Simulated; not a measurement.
input.yaml

```yaml
crystal:
  lattice:
    - [-2.2206732761, 2.5816772431, 1.336987323]
    - [2.5816772431, -2.2206732761, 1.336987323]
    - [2.5027679957, 2.5027679957, -0.6758078964]
  atoms:
    - { symbol: Ir, position: [0.0211764533, 0.9788235467, 1.0] }
    - { symbol: Ir, position: [0.7288235467, 0.2711764533, 0.5] }
hamiltonian:
  xc: blyp
  pseudopotentials:
    kind: paw
    paw:
      Ir: "pseudopotentials/Ir.paw"
basis:
  ecutwfc: 420
  fft_grid_basis: typed
kpoints:
  mp_grid: { grid: [20, 20, 14], shift: [0, 0, 0] }
magnetization:
  spin_polarized: false
scf:
  occupations: { method: fermi_dirac, width: 0.1 }
output:
  write_density: true
  write_potential: true
  elf: true
  volumetric_format: npy
```

and its output:

```
Warning: 4 symmetry operations that the atoms keep within the bar at which the run's group was sought (crystal.symmetry.tolerance 1.0e-5, or twice it) were not taken beside the 4 unitary ones that the detection took (of a slab, those that keep its plane). If the more symmetric cell is meant, write the vectors of crystal.lattice to more decimals, or, with the positions in fractional coordinates, give it by lengths and angles (which lays the cell in the standard orientation, to which the deck's other Cartesian keys then refer), with the lengths that are meant to be equal typed equal, the angles likewise, and each angle that the symmetry fixes typed at its exact value (of a frozen-density pass: in the run whose state it reads). The detection then takes those 4 too, where the atoms keep them as a group. The lattice (crystal.lattice as typed, or as saved on a frozen-density pass laid at its state's geometry) misses each of them by more than the tolerance, the farthest off changing a squared length by the fraction 1.5e-5. The run does not impose them: its cell is that one, or, where this deck is also told that its lattice was moved onto its group, that cell laid onto the operations that were taken. If the cell is strained on purpose, what lies past the tolerance is rightly left out.
Engine: dft, x86_64-unknown-linux-gnu
Pseudopotentials: kind: paw
Pseudopotential: Ir, paw, valence charge 17, recommended cutoff 420 eV (normal) 
Functional definition: BLYP
  parameter beta = 0.0042
  parameter a = 0.04918
  parameter b = 0.132
  parameter c = 0.2533
  parameter d = 0.349
  exchange = b88_x(beta = beta)
  correlation = lyp_c(a = a, b = b, c = c, d = d)
Crystal: 2 atoms, lattice volume = 33.311 Å³
Basis set: ecut = 420 eV, 647 PW (Γ), exchange–correlation on 50×50×50 points (8 copies of the dense FFT grid, shifted against one another)
Bands: 21, of which v1, the nominal top of the filled ones, is band 17 counted from 1 (16 counted from 0)
Symmetry: 4 space group operations
Space group: C2/c (ITA 15), of the structure as read, at distance tolerance 3.2e-5 Å
k-points: 1482 of 5600
Non-local potential: Ir, projectors of the file, l = 0: 3, l = 1: 2, l = 2: 2, l = 3: 1
PAW form: soft (Blöchl's): semilocal exchange-correlation on the pseudo side does not see the compensation charge
PAW frozen core: Ir, regenerated for the run's functional, and the local potential with it (the file was generated under x = pbe(κ = 0.804, μ = 0.2195149727645171), c = pbe(β = 0.06672455060314922))
PAW one-centre angular grid: Ir, 590 points (default); XC on 64 Gauss nodes
Initial density: superposition of atomic densities (neutral atoms: chi_scale 0, normalization atom), corrected by the library's trained network
Initial wavefunctions: pseudopotential atomic-orbital guess
Functional: x = b88, c = lyp
SCF iter   1: F=—  HF=-23920.950000 eV  |F-HF|=—  |Δ(HF+E_count)|=         —  Δρ=1.42e-2  dr2=5.54e-2  ethr=1.77e-3  ⟨swp⟩=4.4  Hψ=117931  notcnv=0
SCF iter   2: F=—  HF=-23920.943860 eV  |F-HF|=—  |Δ(HF+E_count)|=   6.14e-3  Δρ=8.42e-3  dr2=1.93e-2  ethr=1.63e-4  ⟨swp⟩=1.0  Hψ=42978  notcnv=0
SCF iter   3: F=—  HF=-23920.941119 eV  |F-HF|=—  |Δ(HF+E_count)|=   2.74e-3  Δρ=1.31e-3  dr2=4.11e-4  ethr=5.68e-5  ⟨swp⟩=2.0  Hψ=43637  notcnv=0
SCF iter   4: F=—  HF=-23920.941208 eV  |F-HF|=—  |Δ(HF+E_count)|=   8.91e-5  Δρ=2.56e-4  dr2=2.11e-5  ethr=1.21e-6  ⟨swp⟩=2.5  Hψ=45609  notcnv=0
SCF iter   5: F=—  HF=-23920.941216 eV  |F-HF|=—  |Δ(HF+E_count)|=   7.57e-6  Δρ=6.58e-5  dr2=1.09e-6  ethr=6.22e-8  ⟨swp⟩=2.0  Hψ=44517  notcnv=0
SCF iter   6: F=-23920.941216 eV  HF=-23920.941216 eV  |F-HF|=2.45e-8  |Δ(HF+E_count)|=   5.82e-7  Δρ=1.34e-5  dr2=4.89e-8  ethr=2.94e-10  ⟨swp⟩=4.1  Hψ=99203  notcnv=0
SCF 1 converged in 6 iterations: F = -23920.941216 eV  dr2 = 4.89e-8
SCF converged after 6 iterations
Free energy (F): -23920.941216 eV
Harris-Foulkes:  -23920.941216 eV  (|F-HF|=2.45e-8)
Internal energy: -23920.865086 eV  (E = F + TS)
E sigma→0 (E₀):  -23920.903151 eV
Entropy (-TS):   -0.076130 eV (-38.065 meV/atom)
Fermi energy:    21.204341 eV
--- Per-component energies (eV) ---
  E_band       = -291.655185
  E_kinetic    = 1242.950133
  E_local      = -2626.009535  (includes V_loc(G=0)·N_el)
  E_nonlocal   = 145.063829
  E_hartree    = 997.226515
  E_xc         = -525.935779
  E_vxc        = -586.293898  (∫ρ·V_xc dr)
  E_paw        = -18506.139770  (= ΣΔE_a)
  E_vpaw       = -461.817123  (= ΣTr[D̂ρ^β])
  E_aug_tail   = 0.000074  (compensation charges beyond the density's cutoff)
  E_ewald      = -4648.320854
  E_core_change = 0.300302  (= ΣΔE_core)
  E_smearing   = -0.076130  (= −TS)
  E_closure    = 0.000000  (closes the sum)
  Σ components = -23920.941216   (vs F -23920.941216, Δ=0.00e0)
--- Band table (eV; the first three rows and the last of 1482) ---
  k-point 0: bands = ["-70.9414", "-70.8586", "-28.0409", "-27.8974", "-27.6883", "-27.5388", "-27.4527", "-27.4526", "12.1408", "15.2147", "16.0340", "16.5094", "17.6397", "19.6809", "20.2062", "20.5233", "21.6472", "21.6729", "22.9522", "26.0262", "28.4290"]
  k-point 1: bands = ["-70.9404", "-70.8596", "-28.0349", "-27.8925", "-27.6864", "-27.5406", "-27.4604", "-27.4579", "12.2232", "15.2597", "15.9155", "16.7094", "17.6063", "19.5244", "20.0832", "20.7162", "21.4719", "21.7932", "22.9855", "25.5709", "28.5624"]
  k-point 2: bands = ["-70.9373", "-70.8626", "-28.0171", "-27.8781", "-27.6808", "-27.5461", "-27.4831", "-27.4733", "12.4667", "15.3770", "15.7712", "17.1071", "17.5070", "19.2463", "19.8051", "21.0778", "21.1003", "22.0601", "22.9587", "24.5113", "28.9584"]
  k-point 1481: bands = ["-70.8994", "-70.8994", "-28.0511", "-28.0511", "-27.6149", "-27.6149", "-27.4007", "-27.4007", "14.8673", "14.8673", "17.5468", "17.5468", "19.7252", "19.7252", "20.1629", "20.1629", "20.9360", "20.9360", "21.4990", "21.4990", "26.7617"]
```

Launched by

```sh
dft run input.yaml --threads 2 --pin off --max-ram 5120MiB --backend cpu --events-out ev --progress --plain --runs-dir out
```

On 2 threads of Intel(R) Xeon(R) 6975P-C (Granite Rapids) (shared host) this took about 15 s of wall time and 29 s of CPU time.
